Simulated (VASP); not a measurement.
Crystal: Ir.

```
Ir
1.0
     2.57016    0.00000    0.00000
     0.00000    2.57016    0.00000
     0.00000    0.00000    2.57016
Ir
1
Direct
  0.00000 0.00000 0.00000
```

This isn't the form of Ir at room conditions, which is fcc.

Base run:

- Program: VASP 6.6.1
- Functional: PBE
- Potentials or basis: VASP PAW PBE potentials, release 64 (Ir)
- Cutoff: 520 eV
- k mesh: 14 × 14 × 14
- Occupations: gaussian, width 0.05 eV
- Spin: no spin polarisation

Its results: band gap on the k mesh none (metal or under the smearing width); pressure 0.1 GPa.

Task: The run is repeated on the same cell with these changes: occupations from gaussian, width 0.05 eV to fermi-dirac, width 0.28 eV; further incar settings from ALGO = Normal; EDIFF = 1e-07; NBANDS = 10 to ALGO = Normal; EDIFF = 1e-06; NBANDS = 10. What comes out?

Result: Band gap on the k mesh none (metal or under the smearing width); pressure 2.7 GPa.

Not every run made on this cell is shown here.

Time and hardware: of two timed runs behind this (PBE single point), the shorter took 8.5 s of wall time and the longer 11 s, on one MPI rank of AMD EPYC 9R45 (Zen 5). Launch command: `mpirun -np 1 vasp_std > vasp.out`. The hosts were shared, so the times are rough.
